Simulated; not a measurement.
Input and command of a plane-wave DFT calculation:

```yaml
crystal:
  lattice:
    - [3.5082144918, 0.0, 0.0]
    - [-1.7541072459, 3.0382028718, 0.0]
    - [0.0, 0.0, 13.6531675748]
  atoms:
    - { symbol: Li, position: [0.3333333333, 0.6666666667, 0.25] }
    - { symbol: Li, position: [0.6666666667, 0.3333333333, 0.75] }
    - { symbol: S, position: [0.3333333333, 0.6666666667, 0.5996] }
    - { symbol: S, position: [0.6666666667, 0.3333333333, 0.0996] }
    - { symbol: S, position: [0.3333333333, 0.6666666667, 0.9004] }
    - { symbol: S, position: [0.6666666667, 0.3333333333, 0.4004] }
    - { symbol: Au, position: [0.0, 0.0, 0.0], spin: 1.0 }
    - { symbol: Au, position: [0.0, 0.0, 0.5], spin: 1.0 }
basis:
  ecutwfc: 420
kpoints:
  mp_grid: { grid: [6, 6, 2] }
hamiltonian:
  xc: pbe
scf:
  occupations: { method: gaussian, width: 0.1 }
  lower_state_search: "off"
output:
  forces: true
  stress: true
  eigenvalues: true
  populations: true
magnetization:
  spin_polarized: true
```

```bash
dft run input.yaml --threads 1 --pin off --max-ram 2560MiB --backend cpu --events-out ev --progress --plain --runs-dir out
```

Processor: Arm Neoverse V1, 1 thread, on a host shared with other jobs.

**Question.** Estimate time, memory and problem size.

**Answer.** About 19 s on 1 thread of Arm Neoverse V1, on a shared host, peak memory 0.46 GiB. It solves 43 bands at 14 k points (the mesh reduced by symmetry) with about 2823 plane waves, in 15 SCF iterations.
